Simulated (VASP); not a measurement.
# LaP in VASP: how settings move the PBE single point

The PBE single point of LaP in the zincblende structure, under +5.7 % biaxial strain in the (111) plane, free along [111] is repeated with altered inputs. Which of them can be trusted? This is a trial cell built on a prototype, not taken from a measured structure, and it needn't be the compound's ground state.

Program: VASP 6.6.1. PAW datasets, plane waves. All values are calculated for a non-magnetic cell, which may be hypothetical.

### Step 1. The cell

The cell comes from an earlier relaxation with r2SCAN in another program, then strained, with the atoms relaxed again.

The symmetry is R3m (No. 160, trigonal); conventional cell a = 4.956 Å, c = 10.365 Å, 36.75 Å³ an atom. La has 4 P at 2.85–2.92 Å; P has 4 La at 2.85–2.92 Å.

As a file:

```cif
data_structure
_symmetry_space_group_name_H-M 'P 1'
_symmetry_Int_Tables_number 1
_cell_length_a 4.4859
_cell_length_b 4.4859
_cell_length_c 4.4859
_cell_angle_alpha 67.064
_cell_angle_beta 67.064
_cell_angle_gamma 67.064
_cell_volume 73.49
loop_
_atom_site_label
_atom_site_type_symbol
_atom_site_fract_x
_atom_site_fract_y
_atom_site_fract_z
_atom_site_occupancy
La1 La 0.98746 0.98746 0.98746 1
P1 P 0.26254 0.26254 0.26254 1
```

### Step 2. Reference

INCAR reads:

```
ENCUT = 520.000000
SIGMA = 0.020000
EDIFF = 1.00e-07
GGA = PE
PREC = Accurate
IBRION = -1
ISIF = 2
ISMEAR = -1
NBANDS = 15
NELM = 120
NSW = 0
LASPH = .TRUE.
LCHARG = .FALSE.
LWAVE = .FALSE.
LREAL = .FALSE.
```

KPOINTS reads:

```
KPOINTS created by Atomic Simulation Environment
0
Gamma
6 6 6
0 0 0
```

POSCAR reads:

```
La P
 1.0000000000000000
    -0.3416343606000000    3.1628149517000002    3.1628149517000002
     3.1628149517000002   -0.3416343606000000    3.1628149517000002
     3.1628149517000002    3.1628149517000002   -0.3416343606000000
 La  P
   1   1
Cartesian
 -0.0750262567802525 -0.0750262567802525 -0.0750262567802525
  1.5710251424802524  1.5710251424802524  1.5710251424802524
```

A file KPOINTS_OPT adds named points for the levels; it doesn't enter the self-consistent loop.

Potentials: the recommended PBE PAW datasets, 16 valence electrons.

Launch:

```console
$ mpirun -np 1 vasp_std
```

The closing lines of the self-consistent loop in OSZICAR:

```text
DAV:  14    -0.124672833151E+02   -0.39153E-06   -0.16022E-06  1406   0.793E-03    0.912E-04
DAV:  15    -0.124672834237E+02   -0.10860E-06   -0.39659E-07  1599   0.503E-03    0.340E-04
DAV:  16    -0.124672834140E+02    0.97550E-08   -0.19348E-08   872   0.114E-03
   1 F= -.12467283E+02 E0= -.12467283E+02  d E =-.201860E-11
```

It took 21 s on 1 MPI rank of Intel Xeon 6975P-C, shared host; peak memory 0.23 GiB.

Values of the reference: energy (σ→0) -12.4673 eV, pressure -1.64 GPa, gap on the mesh 1.54 eV.

### Step 3. Variant 1

INCAR: that of step 2 with these lines changed.

```diff
@@ -1,2 +1 @@
-ENCUT = 520.000000
 SIGMA = 0.020000
@@ -15 +14,3 @@
 LREAL = .FALSE.
+ISYM = 1
+ENCUT = 450
```

KPOINTS is that of step 2.

POSCAR is that of step 2.

Launch:

```console
$ mpirun -np 1 vasp_std
```

Printed to the terminal (iteration lines stand in OSZICAR):

```text
POSCAR found type information on POSCAR LaP
 POSCAR found :  2 types and       2 ions
 LDA part: xc-table for (Slater+PW92), standard interpolation
 POSCAR, INCAR and KPOINTS ok, starting setup
 FFT: planning ... GRIDC
 FFT: planning ... GRID_SOFT
 FFT: planning ... GRID
 WAVECAR not read
 entering main loop
```

OSZICAR:

```text
N       E                     dE             d eps       ncg     rms          rms(c)
DAV:   1     0.133730604867E+03    0.13373E+03   -0.51315E+03   960   0.112E+03
DAV:   2     0.187132784239E+01   -0.13186E+03   -0.12223E+03  1207   0.186E+02
DAV:   3    -0.127593111591E+02   -0.14631E+02   -0.14368E+02  1375   0.995E+01
DAV:   4    -0.133551149017E+02   -0.59580E+00   -0.59360E+00  1852   0.155E+01
DAV:   5    -0.133701107086E+02   -0.14996E-01   -0.14988E-01  1333   0.257E+00    0.460E+00
DAV:   6    -0.124984653495E+02    0.87165E+00   -0.31805E+00  1649   0.726E+00    0.308E+00
DAV:   7    -0.124529591936E+02    0.45506E-01   -0.28471E-01  1698   0.299E+00    0.155E+00
DAV:   8    -0.124636311813E+02   -0.10672E-01   -0.69272E-02  1664   0.243E+00    0.393E-01
DAV:   9    -0.124660125136E+02   -0.23813E-02   -0.11125E-02  1838   0.901E-01    0.229E-01
DAV:  10    -0.124666141127E+02   -0.60160E-03   -0.13519E-03  1642   0.365E-01    0.973E-02
DAV:  11    -0.124667814386E+02   -0.16733E-03   -0.83598E-04  1864   0.233E-01    0.339E-02
DAV:  12    -0.124667916089E+02   -0.10170E-04   -0.27441E-04  1860   0.126E-01    0.119E-02
DAV:  13    -0.124667964088E+02   -0.47999E-05   -0.27240E-05  1587   0.467E-02    0.239E-03
DAV:  14    -0.124667965524E+02   -0.14360E-06   -0.13420E-06  1566   0.965E-03    0.890E-04
DAV:  15    -0.124667966668E+02   -0.11444E-06   -0.23181E-07  1316   0.310E-03    0.262E-04
DAV:  16    -0.124667966748E+02   -0.79460E-08   -0.17502E-08   928   0.124E-03
   1 F= -.12466797E+02 E0= -.12466797E+02  d E =-.190294E-11
```

Parts of OUTCAR:

```text
k-points           NKPTS =     32   k-points in BZ     NKDIM =     32   number of bands    NBANDS=     15

   NELECT =      16.0000    total number of electrons

   dimension x,y,z NGX =    32 NGY =   32 NGZ =   32
   dimension x,y,z NGXF=    64 NGYF=   64 NGZF=   64

  energy-cutoff  :      450.00
  volume of cell :       73.49
      direct lattice vectors                 reciprocal lattice vectors
    -0.341634361  3.162814952  3.162814952    -0.134530217  0.150821321  0.150821321
     3.162814952 -0.341634361  3.162814952     0.150821321 -0.134530217  0.150821321
     3.162814952  3.162814952 -0.341634361     0.150821321  0.150821321 -0.134530217

 k-points in reciprocal lattice and weights: KPOINTS created by Atomic Simulation Env
   0.00000000  0.00000000  0.00000000       0.005
   0.16666667  0.00000000 -0.00000000       0.028
   0.33333333 -0.00000000 -0.00000000       0.028
   0.50000000 -0.00000000 -0.00000000       0.014
   0.16666667  0.16666667 -0.00000000       0.028
   0.33333333  0.16666667 -0.00000000       0.056
   0.50000000  0.16666667  0.00000000       0.056
  -0.33333333  0.16666667 -0.00000000       0.056
[... 24 more k-points ...]

 E-fermi :   4.1964

 k-point     1 :       0.0000    0.0000    0.0000
  band No.  band energies     occupation
      1     -28.2626      2.00000
      2     -11.9107      2.00000
      3     -11.9107      2.00000
      4     -11.9013      2.00000
      5      -4.6314      2.00000
      6       2.4287      2.00000
      7       2.4287      2.00000
      8       3.0354      2.00000
      9       5.4203      0.00000
     10       6.4093      0.00000
     11       6.4093      0.00000
     12       6.5286      0.00000
     13       6.5974      0.00000
     14       6.6030      0.00000
     15       6.6031      0.00000

 k-point     2 :       0.1667    0.0000   -0.0000
  band No.  band energies     occupation
      1     -28.2594      2.00000
      2     -11.9861      2.00000
      3     -11.9141      2.00000
      4     -11.9059      2.00000
      5      -4.4857      2.00000
      6       2.3076      2.00000
      7       2.5690      2.00000
      8       3.0550      2.00000
      9       5.7812      0.00000
     10       6.2313      0.00000
     11       6.3948      0.00000
     12       6.4740      0.00000
     13       6.5554      0.00000
     14       6.5639      0.00000
     15       6.6140      0.00000

 k-point     3 :       0.3333   -0.0000   -0.0000
  band No.  band energies     occupation
      1     -28.2531      2.00000
      2     -12.1283      2.00000
      3     -11.9210      2.00000
      4     -11.9172      2.00000
      5      -4.2090      2.00000
      6       2.2602      2.00000
      7       2.8630      2.00000
      8       3.1231      2.00000
      9       6.0309      0.00000
     10       6.0600      0.00000
     11       6.3681      0.00000
     12       6.4161      0.00000
     13       6.5500      0.00000
     14       6.5720      0.00000
     15       6.6205      0.00000

[... the tables of k-points 4 to 32 left out ...]

  Total       -0.7573027     -0.7573027     -0.7573027      0.3271981      0.3271981      0.3271981
  in kB      -16.5100829    -16.5100829    -16.5100829      7.1333014      7.1333014      7.1333014
  external PRESSURE =     -16.5100829 kB  Pullay stress =       0.0000000 kB

 POSITION                                       TOTAL-FORCE (eV/Angst)
 -----------------------------------------------------------------------------------
      5.90897      5.90897      5.90897         0.003841      0.003841      0.003841
      1.57103      1.57103      1.57103        -0.003841     -0.003841     -0.003841
 -----------------------------------------------------------------------------------
    total drift:                                0.000488      0.000488      0.000487

  FREE ENERGIE OF THE ION-ELECTRON SYSTEM (eV)
  ---------------------------------------------------
  free  energy   TOTEN  =       -12.4667966748 eV

  energy  without entropy=      -12.4667966748  energy(sigma->0) =      -12.46679667
```

Wall time 14 s (1 MPI rank of Intel Xeon 6975P-C, shared host); peak memory 0.19 GiB.

Changed: ISYM = 1, ENCUT = 450. VASP runs to the end. Against the reference the energy moves by +0.2 meV/atom.

### Step 4. Variant 2

INCAR: that of step 2 with these lines changed.

```diff
@@ -8,3 +8,2 @@
 ISMEAR = -1
-NBANDS = 15
 NELM = 120
@@ -15 +14,2 @@
 LREAL = .FALSE.
+NBANDS = 10
```

KPOINTS reads:

```
KPOINTS created by Atomic Simulation Environment
0
Monkhorst-Pack
6 6 6
0 0 0
```

POSCAR is that of step 2.

Launch:

```console
$ mpirun -np 1 vasp_std
```

Printed to the terminal (iteration lines stand in OSZICAR):

```text
POSCAR found type information on POSCAR LaP
 POSCAR found :  2 types and       2 ions
 LDA part: xc-table for (Slater+PW92), standard interpolation
 POSCAR, INCAR and KPOINTS ok, starting setup
 FFT: planning ... GRIDC
 FFT: planning ... GRID_SOFT
 FFT: planning ... GRID
 WAVECAR not read
 entering main loop
```

OSZICAR:

```text
N       E                     dE             d eps       ncg     rms          rms(c)
DAV:   1     0.150396961645E+03    0.15040E+03   -0.57488E+03   560   0.186E+03
DAV:   2     0.390974704635E+01   -0.14649E+03   -0.14496E+03   904   0.277E+02
DAV:   3    -0.123998473038E+02   -0.16310E+02   -0.16243E+02   800   0.125E+02
DAV:   4    -0.133032971044E+02   -0.90345E+00   -0.90054E+00   928   0.335E+01
DAV:   5    -0.133677419361E+02   -0.64445E-01   -0.64367E-01   904   0.792E+00    0.460E+00
DAV:   6    -0.124975774239E+02    0.87016E+00   -0.33873E+00   896   0.113E+01    0.310E+00
DAV:   7    -0.124540140751E+02    0.43563E-01   -0.32292E-01  1088   0.470E+00    0.157E+00
DAV:   8    -0.124644355053E+02   -0.10421E-01   -0.79079E-02   968   0.381E+00    0.394E-01
DAV:   9    -0.124664967812E+02   -0.20613E-02   -0.13482E-02  1120   0.144E+00    0.231E-01
DAV:  10    -0.124672030445E+02   -0.70626E-03   -0.15428E-03   896   0.543E-01    0.975E-02
DAV:  11    -0.124673903868E+02   -0.18734E-03   -0.67321E-04  1008   0.292E-01    0.311E-02
DAV:  12    -0.124674164940E+02   -0.26107E-04   -0.17955E-04  1120   0.138E-01    0.102E-02
DAV:  13    -0.124674213441E+02   -0.48502E-05   -0.15423E-05   808   0.505E-02    0.321E-03
DAV:  14    -0.124674216058E+02   -0.26170E-06   -0.21456E-06   750   0.102E-02    0.973E-04
DAV:  15    -0.124674217225E+02   -0.11673E-06   -0.49294E-07   776   0.731E-03    0.499E-04
DAV:  16    -0.124674217141E+02    0.84010E-08   -0.29492E-08   448   0.232E-03
   1 F= -.12467422E+02 E0= -.12467422E+02  d E =-.632568E-11
```

OUTCAR, selected sections:

```text
k-points           NKPTS =     28   k-points in BZ     NKDIM =     28   number of bands    NBANDS=     10

   NELECT =      16.0000    total number of electrons

   dimension x,y,z NGX =    36 NGY =   36 NGZ =   36
   dimension x,y,z NGXF=    72 NGYF=   72 NGZF=   72

  energy-cutoff  :      520.00
  volume of cell :       73.49
      direct lattice vectors                 reciprocal lattice vectors
    -0.341634361  3.162814952  3.162814952    -0.134530217  0.150821321  0.150821321
     3.162814952 -0.341634361  3.162814952     0.150821321 -0.134530217  0.150821321
     3.162814952  3.162814952 -0.341634361     0.150821321  0.150821321 -0.134530217

 k-points in reciprocal lattice and weights: KPOINTS created by Atomic Simulation Env
   0.08333333  0.08333333  0.08333333       0.009
   0.25000000  0.08333333  0.08333333       0.028
   0.41666667  0.08333333  0.08333333       0.028
  -0.41666667  0.08333333  0.08333333       0.028
  -0.25000000  0.08333333  0.08333333       0.028
  -0.08333333  0.08333333  0.08333333       0.028
   0.25000000  0.25000000  0.08333333       0.028
   0.41666667  0.25000000  0.08333333       0.056
[... 20 more k-points ...]

 E-fermi :   4.1446

 k-point     1 :       0.0833    0.0833    0.0833
  band No.  band energies     occupation
      1     -28.2616      2.00000
      2     -11.9233      2.00000
      3     -11.9141      2.00000
      4     -11.9141      2.00000
      5      -4.5915      2.00000
      6       2.4601      2.00000
      7       2.4601      2.00000
      8       2.8969      2.00000
      9       5.6275      0.00000
     10       6.3412      0.00000

 k-point     2 :       0.2500    0.0833    0.0833
  band No.  band energies     occupation
      1     -28.2570      2.00000
      2     -12.0297      2.00000
      3     -11.9179      2.00000
      4     -11.9149      2.00000
      5      -4.4140      2.00000
      6       2.2762      2.00000
      7       2.6182      2.00000
      8       2.9963      2.00000
      9       5.9947      0.00000
     10       6.0080      0.00000

 k-point     3 :       0.4167    0.0833    0.0833
  band No.  band energies     occupation
      1     -28.2512      2.00000
      2     -12.1570      2.00000
      3     -11.9309      2.00000
      4     -11.9228      2.00000
      5      -4.1557      2.00000
      6       2.2580      2.00000
      7       2.9167      2.00000
      8       3.0902      2.00000
      9       5.8745      0.00000
     10       6.1301      0.00000

 k-point     4 :      -0.4167    0.0833    0.0833
  band No.  band energies     occupation
      1     -28.2500      2.00000
      2     -12.1830      2.00000
      3     -11.9388      2.00000
      4     -11.9298      2.00000
      5      -4.0674      2.00000
      6       2.4197      2.00000
      7       3.0485      2.00000
      8       3.0523      2.00000
      9       5.9977      0.00000
     10       6.0744      0.00000

[... the tables of k-points 5 to 28 left out ...]

  Total       -0.7549589     -0.7549589     -0.7549589      0.3267878      0.3267878      0.3267878
  in kB      -16.4589851    -16.4589851    -16.4589851      7.1243546      7.1243546      7.1243546
  external PRESSURE =     -16.4589851 kB  Pullay stress =       0.0000000 kB

 POSITION                                       TOTAL-FORCE (eV/Angst)
 -----------------------------------------------------------------------------------
      5.90897      5.90897      5.90897         0.004339      0.004339      0.004339
      1.57103      1.57103      1.57103        -0.004339     -0.004339     -0.004339
 -----------------------------------------------------------------------------------
    total drift:                                0.000795      0.000795      0.000795

  FREE ENERGIE OF THE ION-ELECTRON SYSTEM (eV)
  ---------------------------------------------------
  free  energy   TOTEN  =       -12.4674217141 eV

  energy  without entropy=      -12.4674217141  energy(sigma->0) =      -12.46742171
```

Run time: 13 s. Hardware: 1 MPI rank of Intel Xeon 6975P-C, shared host; peak memory 0.22 GiB.

Changed: NBANDS = 10, shifted mesh. The run ends normally. Against the reference the energy moves by -0.1 meV/atom.

### Step 5. Side by side

| run | changed | ending | energy change (meV/atom) | pressure (GPa) | gap on the mesh (eV; negative: overlap) | electronic steps | time | usable |
| --- | --- | --- | --- | --- | --- | --- | --- | --- |
| ref. | – | converged | 0 | -1.6 | 1.54 | 16 | 21 s | yes |
| 1 | ISYM = 1, ENCUT = 450 | converged | 0.2 | -1.7 | 1.54 | 16 | 14 s | yes |
| 2 | NBANDS = 10, shifted mesh | converged | -0.1 | -1.6 | 1.56 | 16 | 13 s | yes |

Of 2 altered inputs, 2 gave usable results. Among the usable ones with comparable energies, «ISYM = 1, ENCUT = 450» moves the energy most, by 0.2 meV/atom.
